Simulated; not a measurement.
## Two states of GdB2Ru3

```xyz
6
Lattice="5.3474 -0.0503 0.0489 -2.7173 4.6637 -0.0429 0.0269 -0.0117 2.9638" Properties=species:S:1:pos:R:3 pbc="T T T"
Ru    2.6716    4.5337    2.7217
B    -0.0590    3.2112    0.1328
B     2.6565    1.4792    0.0582
Ru   -0.0190    4.6066    1.5213
Gd    1.3450    2.3246    1.5326
Ru   -1.3234    2.3312    1.5260
```

The numbers come from plane-wave PAW DFT: PBE, 420 eV, 4×4×6 (shifted by 0.5, 0.5, 0.5 steps) k points, fermi-dirac occupations (width 0.1 eV). Nothing was relaxed.

State A: no moments (no spin polarisation). State B: Gd5 up (collinear spin).

Problem. Which state is lower, and how do they differ?

Solution. State B is lower by 1038.2 meV an atom at zero smearing; in free energy at this smearing B lies -995.6 meV an atom from A.

```
state  free energy (meV/atom)  largest moment in a small sphere (μB)  net moment (μB/cell)  gap on mesh (eV)  pressure (GPa)  largest force (eV/Å)
    A                   995.6                                   0.00                  0.00             metal            27.4                  3.57
    B                     0.0                                   6.57                  6.82             metal            35.2                  4.47
```

Origin: a cell with a point defect, so it need not be a known compound. Caveats: the k mesh is coarse if the cell is a metal; atoms or cell far from equilibrium; f shells without a U or exact exchange are poorly placed; open f shell without moments.

Timing: of two timed runs behind this (inputs of 6 atoms), the shorter took 27 s of wall time and the longer 67 s, on one thread (processor not recorded). The program was a development build.
